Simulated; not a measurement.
Mn3SnN: reading a single point

```yaml
crystal:
  lattice:
    - [4.10686, 0.01198, -0.01157]
    - [0.01198, 4.09601, -0.01789]
    - [-0.01157, -0.01789, 4.09549]
  atoms:
    - { symbol: Sn, position: [0.00713, 0.01696, 0.98727] }
    - { symbol: Mn, position: [0.00533, 0.51689, 0.49534] }
    - { symbol: Mn, position: [0.47667, 0.98611, 0.48562] }
    - { symbol: Mn, position: [0.49266, 0.50483, 0.00650] }
    - { symbol: N, position: [0.47591, 0.49615, 0.48928] }
```

Method: PBEsol, spin-orbit coupling; PAW, plane waves to 420 eV, 5×5×5 (shifted by 0, 0.5, 0.5 steps) mesh, gaussian occupations (width 0.1054 eV), atoms fixed.

Magnetic state (reached from a saved solution, and it need not be the lowest): Mn2 along (0.85, -0.38, -0.36), Mn3 along (-0.36, 0.82, -0.44), Mn4 along (-0.45, -0.46, 0.77).

Forces: The largest is on N5: 0.78 eV/Å, components (0.73, 0.05, 0.27). It makes 158° with the line to a nearest neighbour, Mn2 at 1.93 Å, pointing away from it.
Stress: The pressure is -14.0 GPa (compression positive), so with the atoms held at these fractions the cell would first shrink. The principal stresses -14.5, -13.9, -13.5 GPa differ, so its shape would change too.
Electronic structure: It is a metal, with about 3.7 states/eV a cell as the mean within 0.25 eV of the Fermi level, mostly Mn d (82 %).
Charges: Bader charges in e: Mn +0.62, Sn -0.34, N -1.52. In the mean Mn gives up most and N takes most.

Origin: a strained cell with displaced atoms, so it need not be a known compound. Caveats: semilocal functionals often miss the gap of such magnets; the k mesh is coarse if the cell is a metal; atoms or cell far from equilibrium; the SCF threshold is loose for a stress.

Time and hardware: the run behind this (5 atoms in its input) took 2.8 min of wall time on 2 threads (processor not recorded). The program was a development build.
